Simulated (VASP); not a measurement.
# ZrH (Cccm) in VASP: phonon dispersion with PBE

Aim: the phonon dispersion of ZrH with PBE.

Program: VASP 6.6.1. These are calculated values, not measurements. Logs are shortened: lines on timing, memory, paths and dates and some standing lists are left out, and cuts for length are marked.

## (1) Starting point

The structure is orthorhombic, space group Cccm (No. 66). The conventional cell has a = 4.549 Å, b = 4.614 Å, c = 5.001 Å, α = 90.00°, β = 90.00°, γ = 90.00°. Zr (site symmetry 2/m) is surrounded by 4 H at 2.05 Å. H (site symmetry 222) has 4 Zr at 2.05 Å as nearest neighbours.

The cell was built by a generator and needn't be a form met in nature.

## (2) Phonon dispersion, PBE

The input, INCAR:

```
SYSTEM = ZrH
PREC = Accurate
ENCUT = 520
EDIFF = 1E-7
ISMEAR = 0
SIGMA = 0.1
LREAL = Auto
LASPH = .TRUE.
NELM = 100
ALGO = Fast
ISIF = 2
LWAVE = .FALSE.
LCHARG = .FALSE.
GGA = PE
IBRION = 6
NFREE = 2
POTIM = 0.015
NSW = 1
LPHON_DISPERSION = .TRUE.
PHON_NWRITE = -3
```

The input, KPOINTS:

```
regular mesh
0
G
  4 4 3
  0 0 0
```

The input, POSCAR:

```
ZrH
1.0
    4.5485200000     -4.6137800000      0.0000000000
    4.5485200000      4.6137800000      0.0000000000
    0.0000000000      0.0000000000     10.0020800000
Zr H
16 16
Direct
    0.2500000000      0.0000000000      0.0000000000
    0.2500000000      0.0000000000      0.5000000000
    0.2500000000      0.5000000000      0.0000000000
    0.2500000000      0.5000000000      0.5000000000
    0.7500000000      0.0000000000      0.0000000000
    0.7500000000      0.0000000000      0.5000000000
    0.7500000000      0.5000000000      0.0000000000
    0.7500000000      0.5000000000      0.5000000000
    0.0000000000      0.2500000000      0.2500000000
    0.0000000000      0.2500000000      0.7500000000
    0.0000000000      0.7500000000      0.2500000000
    0.0000000000      0.7500000000      0.7500000000
    0.5000000000      0.2500000000      0.2500000000
    0.5000000000      0.2500000000      0.7500000000
    0.5000000000      0.7500000000      0.2500000000
    0.5000000000      0.7500000000      0.7500000000
    0.0000000000      0.0000000000      0.1250000000
    0.0000000000      0.0000000000      0.6250000000
    0.0000000000      0.5000000000      0.1250000000
    0.0000000000      0.5000000000      0.6250000000
    0.5000000000      0.0000000000      0.1250000000
    0.5000000000      0.0000000000      0.6250000000
    0.5000000000      0.5000000000      0.1250000000
    0.5000000000      0.5000000000      0.6250000000
    0.0000000000      0.0000000000      0.3750000000
    0.0000000000      0.0000000000      0.8750000000
    0.0000000000      0.5000000000      0.3750000000
    0.0000000000      0.5000000000      0.8750000000
    0.5000000000      0.0000000000      0.3750000000
    0.5000000000      0.0000000000      0.8750000000
    0.5000000000      0.5000000000      0.3750000000
    0.5000000000      0.5000000000      0.8750000000
```

The input, QPOINTS:

```
path GXSRAZGYX1A1TY,ZT
8
line-mode
reciprocal
 0.0000000000  0.0000000000  0.0000000000  G
 0.4929777252  0.4929777252  0.0000000000  X

 0.4929777252  0.4929777252  0.0000000000  X
 0.0000000000  0.5000000000  0.0000000000  S

 0.0000000000  0.5000000000  0.0000000000  S
 0.0000000000  0.5000000000  0.5000000000  R

 0.0000000000  0.5000000000  0.5000000000  R
 0.4929777252  0.4929777252  0.5000000000  A

 0.4929777252  0.4929777252  0.5000000000  A
 0.0000000000  0.0000000000  0.5000000000  Z

 0.0000000000  0.0000000000  0.5000000000  Z
 0.0000000000  0.0000000000  0.0000000000  G

 0.0000000000  0.0000000000  0.0000000000  G
-0.5000000000  0.5000000000  0.0000000000  Y

-0.5000000000  0.5000000000  0.0000000000  Y
-0.4929777252  0.5070222748  0.0000000000  X1

-0.4929777252  0.5070222748  0.0000000000  X1
-0.4929777252  0.5070222748  0.5000000000  A1

-0.4929777252  0.5070222748  0.5000000000  A1
-0.5000000000  0.5000000000  0.5000000000  T

-0.5000000000  0.5000000000  0.5000000000  T
-0.5000000000  0.5000000000  0.0000000000  Y

 0.0000000000  0.0000000000  0.5000000000  Z
-0.5000000000  0.5000000000  0.5000000000  T
```

Potentials or basis: VASP PAW PBE potentials, release 64 (Zr_sv, H).

Started as:

```bash
$ cat potpaw_PBE.64/Zr_sv/POTCAR potpaw_PBE.64/H/POTCAR > POTCAR
$ mpirun -np 8 vasp_std > vasp.out
```

OUTCAR:

```text
SYSTEM = ZrH
   PREC = Accurate
   ENCUT = 520
   EDIFF = 1E-7
   ISMEAR = 0
   LREAL = Auto
   LASPH = .TRUE.
   NELM = 100
   ISIF = 2
   GGA = PE
   IBRION = 6
   NFREE = 2
   POTIM = 0.015
   NSW = 1

 ion  position               nearest neighbor table
   1  0.250  0.000  0.000-  17 2.05  21 2.05  26 2.05  30 2.05   3 3.24   5 3.24   3 3.24   5 3.24
                            13 3.38  14 3.38  11 3.38  12 3.38  15 3.40  16 3.40   9 3.40  10 3.40
   2  0.250  0.000  0.500-  18 2.05  22 2.05  25 2.05  29 2.05   4 3.24   6 3.24   4 3.24   6 3.24
                            13 3.38  14 3.38  11 3.38  12 3.38  15 3.40  16 3.40   9 3.40  10 3.40
   3  0.250  0.500  0.000-  19 2.05  23 2.05  28 2.05  32 2.05   1 3.24   7 3.24   1 3.24   7 3.24
                            15 3.38  16 3.38   9 3.38  10 3.38  11 3.40  12 3.40  13 3.40  14 3.40
   4  0.250  0.500  0.500-  20 2.05  24 2.05  27 2.05  31 2.05   2 3.24   8 3.24   2 3.24   8 3.24
                            15 3.38  16 3.38   9 3.38  10 3.38  11 3.40  12 3.40  13 3.40  14 3.40
   5  0.750  0.000  0.000-  17 2.05  21 2.05  26 2.05  30 2.05   1 3.24   7 3.24   7 3.24   1 3.24
                            15 3.38  16 3.38   9 3.38  10 3.38  11 3.40  12 3.40  13 3.40  14 3.40
   6  0.750  0.000  0.500-  18 2.05  22 2.05  25 2.05  29 2.05   2 3.24   8 3.24   8 3.24   2 3.24
                            15 3.38  16 3.38   9 3.38  10 3.38  11 3.40  12 3.40  13 3.40  14 3.40
   7  0.750  0.500  0.000-  19 2.05  23 2.05  28 2.05  32 2.05   3 3.24   5 3.24   5 3.24   3 3.24
                            13 3.38  14 3.38  11 3.38  12 3.38  15 3.40  16 3.40   9 3.40  10 3.40
   8  0.750  0.500  0.500-  20 2.05  24 2.05  27 2.05  31 2.05   4 3.24   6 3.24   6 3.24   4 3.24
                            13 3.38  14 3.38  11 3.38  12 3.38  15 3.40  16 3.40   9 3.40  10 3.40
   9  0.000  0.250  0.250-  17 2.05  19 2.05  25 2.05  27 2.05  11 3.24  13 3.24  11 3.24  13 3.24
[... 39 lines left out ...]
 A1 = (   4.5485200000,  -4.6137800000,   0.0000000000)
 A2 = (   4.5485200000,   4.6137800000,   0.0000000000)
 A3 = (   0.0000000000,   0.0000000000,  10.0020800000)

Analysis of symmetry for initial positions (statically):
=====================================================================
 Subroutine PRICEL returns following result:

  LATTYP: Found a base centered orthorhombic cell.
 ALAT       =     4.5485200000
 B/A-ratio  =     1.0143475240
 C/A-ratio  =     1.0994873058

  Lattice vectors:

 A1 = (   2.2742600000,  -2.3068900000,   0.0000000000)
 A2 = (   2.2742600000,   2.3068900000,   0.0000000000)
 A3 = (   0.0000000000,   0.0000000000,   5.0010400000)

   8 primitive cells build up your supercell.

 Routine SETGRP: Setting up the symmetry group for a
 base centered orthorhombic supercell.

 Subroutine GETGRP returns: Found  8 space group operations
 (whereof  4 operations were pure point group operations)
 out of a pool of  8 trial point group operations.

The static configuration has the point symmetry C_2h.
 The point group associated with its full space group is D_2h.

Analysis of symmetry for dynamics (positions and initial velocities):
=====================================================================
 Subroutine PRICEL returns following result:

  LATTYP: Found a base centered orthorhombic cell.
 ALAT       =     4.5485200000
 B/A-ratio  =     1.0143475240
 C/A-ratio  =     1.0994873058

  Lattice vectors:

 A1 = (   2.2742600000,  -2.3068900000,   0.0000000000)
 A2 = (   2.2742600000,   2.3068900000,   0.0000000000)
 A3 = (   0.0000000000,   0.0000000000,   5.0010400000)

   8 primitive cells build up your supercell.

 Routine SETGRP: Setting up the symmetry group for a
 base centered orthorhombic supercell.

[... 133 lines left out ...]
  energy-cutoff  :      520.00
  volume of cell :      419.80
 maximum number of plane-waves:     11346
   NGX = 25   NGY = 25   NGZ = 37

--------------------------------------- Ionic step        1  -------------------------------------------

 number of electron     207.9999983 magnetization

 Free energy of the ion-electron system (eV)
  ---------------------------------------------------
  ext. energy  EPLUGINS =         0.00000000
  ---------------------------------------------------
  free energy    TOTEN  =      -204.30314529 eV

  energy without entropy =     -204.21985051  energy(sigma->0) =     -204.26149790

------------------------ aborting loop because EDIFF is reached ----------------------------------------

  FORCE on cell =-STRESS in cart. coord.  units (eV):
  Direction    XX          YY          ZZ          XY          YZ          ZX
  --------------------------------------------------------------------------------------
  -------------------------------------------------------------------------------------
  Total       -0.9849220     -1.1224277      0.8892617     -0.0000000      0.0000000      0.0000000
  in kB       -3.7589374     -4.2837256      3.3938515     -0.0000000      0.0000000      0.0000000
  external PRESSURE =      -1.5496038 kB  Pullay stress =       0.0000000 kB
[... 179 lines left out ...]
  FREE ENERGIE OF THE ION-ELECTRON SYSTEM (eV)
  ---------------------------------------------------
  free  energy   TOTEN  =      -204.3020820761 eV

  energy  without entropy=     -204.2187896404  energy(sigma->0) =     -204.26043586

[... ionic steps 4 to 10 ...]

--------------------------------------- Ionic step       11  -------------------------------------------

 number of electron     207.9999983 magnetization

------------------------ aborting loop because EDIFF is reached ----------------------------------------
[... 127 lines left out ...]
--------------------------------------- Ionic step       13  -------------------------------------------

 number of electron     207.9999982 magnetization

 Free energy of the ion-electron system (eV)
  ---------------------------------------------------
  ext. energy  EPLUGINS =         0.00000000
  ---------------------------------------------------
  free energy    TOTEN  =      -204.30248973 eV

  energy without entropy =     -204.21918733  energy(sigma->0) =     -204.26083853

 E-fermi :   8.1317     XC(G=0): -10.9940

 val. band max:        8.1165617947   @ k =   0.0000  -0.5000   0.0000
 cond. band min:       8.1324277547   @ k =   0.0000   0.0000   0.0000
 fundamental gap:      0.0158659600
 Fermi energy:         8.1316934313

 k-point     1 :       0.0000    0.0000    0.0000
  band No.  band energies     occupation
      1     -40.8032      2.00000
      2     -40.7543      2.00000
      3     -40.7529      2.00000
      4     -40.7148      2.00000
      5     -40.7135      2.00000
      6     -40.7130      2.00000
[... 2369 lines left out ...]
    115       9.2234      0.00000
    116       9.2530      0.00000
 [bands above 116 left out]

------------------------ aborting loop because EDIFF is reached ----------------------------------------

  FORCE on cell =-STRESS in cart. coord.  units (eV):
  Direction    XX          YY          ZZ          XY          YZ          ZX
  --------------------------------------------------------------------------------------
  -------------------------------------------------------------------------------------
  Total       -0.9838683     -1.1215985      0.8897433     -0.0849118      0.0000000      0.0000000
  in kB       -3.7549163     -4.2805610      3.3956899     -0.3240644      0.0000000      0.0000000
  external PRESSURE =      -1.5465958 kB  Pullay stress =       0.0000000 kB
[... 47 lines left out ...]
  FREE ENERGIE OF THE ION-ELECTRON SYSTEM (eV)
  ---------------------------------------------------
  free  energy   TOTEN  =      -204.3024897323 eV

  energy  without entropy=     -204.2191873313  energy(sigma->0) =     -204.26083853

 INTERNAL STRAIN TENSORS FROM DISPLACED ATOMS
 ============================================

 INTERNAL STRAIN TENSOR FOR ION    1 for displacements in x,y,z  (eV/Angst):
          X           Y           Z          XY          YZ          ZX
  --------------------------------------------------------------------------------
  x     0.00000     0.00000    -0.00000    -0.00000     0.00000     0.00000
  y    -0.00000     0.00000    -0.00000     0.00000     0.00000     0.00000
  z     0.00000    -0.00000    -0.00000    -0.00000     0.00000     0.00000
[... 8 lines left out ...]
 INTERNAL STRAIN TENSOR FOR ION   32 for displacements in x,y,z  (eV/Angst):
          X           Y           Z          XY          YZ          ZX
  --------------------------------------------------------------------------------
  x     0.00000    -0.00000     0.00000     0.00000    -5.47912     0.00000
  y     0.00000     0.00000     0.00000     0.00000     0.00000    -5.49655
  z     0.00000     0.00000     0.00000    -5.67853     0.00000     0.00000

 Eigenvectors and eigenvalues of the dynamical matrix
   1 f  =   39.279693 THz   246.801593 2PiTHz 1310.229539 cm-1   162.447686 meV
   2 f  =   39.279693 THz   246.801593 2PiTHz 1310.229539 cm-1   162.447686 meV
   3 f  =   39.277583 THz   246.788332 2PiTHz 1310.159143 cm-1   162.438958 meV
   4 f  =   38.513426 THz   241.986991 2PiTHz 1284.669602 cm-1   159.278659 meV
   5 f  =   38.367319 THz   241.068975 2PiTHz 1279.796003 cm-1   158.674410 meV
   6 f  =   38.367319 THz   241.068975 2PiTHz 1279.796003 cm-1   158.674410 meV
[... 18 lines left out ...]
  25 f  =   37.249908 THz   234.048077 2PiTHz 1242.523197 cm-1   154.053173 meV
  26 f  =   36.933146 THz   232.057801 2PiTHz 1231.957147 cm-1   152.743150 meV

 ELASTIC MODULI CONTR FROM IONIC RELAXATION (kBar)
 Direction    XX          YY          ZZ          XY          YZ          ZX
 --------------------------------------------------------------------------------
 XX          -0.0000      0.0000      0.0000      0.0000      0.0000      0.0000
 YY           0.0000     -0.0000     -0.0000      0.0000     -0.0000     -0.0000
 ZZ           0.0000     -0.0000     -0.0000      0.0000     -0.0000     -0.0000
 XY           0.0000      0.0000      0.0000   -311.9369     -0.0000      0.0000
 YZ           0.0000     -0.0000      0.0000     -0.0000   -329.1139     -0.0000
 ZX           0.0000     -0.0000     -0.0000      0.0000     -0.0000   -321.9965
 --------------------------------------------------------------------------------
[... 617 lines left out ...]
 q-point No.           q_x           q_y           q_z  q-path length
          78     -0.497994      0.502006      0.500000       1.259860
  frequencies
   [THz]           4.202646      4.202646      4.329452      4.329452      6.958818      6.958818     34.443123     34.443123     37.749523     37.749523     38.068323     38.068323
   [2Pi THz]      26.406006     26.406006     27.202750     27.202750     43.723541     43.723541    216.412527    216.412527    237.187248    237.187248    239.190328    239.190328
   [cm-1]        140.185196    140.185196    144.414981    144.414981    232.121172    232.121172   1148.898932   1148.898932   1259.188552   1259.188552   1269.822578   1269.822578
   [meV]          17.380741     17.380741     17.905168     17.905168     28.779344     28.779344    142.445249    142.445249    156.119413    156.119413    157.437864    157.437864

 q-point No.           q_x
```

Run time: 33 min. Hardware: 8 MPI ranks of Intel Xeon 6975P-C (Granite Rapids), shared host; peak memory 0.38 GiB.

Results:

- Highest phonon frequency, LO-TO splitting left out: 1311 cm⁻¹

Phonon frequencies in cm⁻¹ (negative: imaginary):
```tsv
q point	frequencies
(0.000, 0.000, 0.000)	0 0 0 138 142 171 1157 1169 1202 1229 1248 1311
(0.493, 0.493, 0.000)	126 127 150 166 196 269 1155 1170 1233 1241 1259 1286
(0.000, 0.500, 0.000)	65 81 113 147 152 219 1154 1164 1231 1245 1248 1281
(0.000, 0.500, 0.500)	83 96 109 141 162 243 1142 1163 1216 1244 1262 1311
(0.493, 0.493, 0.500)	140 140 144 144 232 232 1149 1149 1259 1259 1270 1270
(0.000, 0.000, 0.500)	80 80 99 99 162 162 1154 1154 1242 1242 1270 1270
(0.000, 0.000, 0.000)	0 0 0 138 142 171 1157 1169 1202 1229 1248 1311
(-0.500, 0.500, 0.000)	126 127 150 166 197 269 1155 1170 1233 1241 1259 1286
(-0.493, 0.507, 0.000)	126 127 150 166 196 269 1155 1170 1233 1241 1259 1286
(-0.493, 0.507, 0.500)	140 140 144 144 232 232 1149 1149 1259 1259 1270 1270
(-0.500, 0.500, 0.500)	140 140 144 144 232 232 1149 1149 1259 1259 1270 1270
(0.000, 0.000, 0.500)	80 80 99 99 162 162 1154 1154 1242 1242 1270 1270
```

Phonon frequencies at the corners of the path (cm⁻¹, interpolated; i marks imaginary ones):
| point | frequencies |
| --- | --- |
| Γ | 0 0 0 138 142 171 1157 1169 1202 1229 1248 1311 |
| X | 126 127 150 166 196 269 1155 1170 1233 1241 1259 1286 |
| S | 65 81 113 147 152 219 1154 1164 1231 1245 1248 1281 |
| R | 83 96 109 141 162 243 1142 1163 1216 1244 1262 1311 |
| A | 140 140 144 144 232 232 1149 1149 1259 1259 1270 1270 |
| Z | 80 80 99 99 162 162 1154 1154 1242 1242 1270 1270 |
| Y | 126 127 150 166 197 269 1155 1170 1233 1241 1259 1286 |
| X1 | 126 127 150 166 196 269 1155 1170 1233 1241 1259 1286 |
| A1 | 140 140 144 144 232 232 1149 1149 1259 1259 1270 1270 |
| T | 140 140 144 144 232 232 1149 1149 1259 1259 1270 1270 |
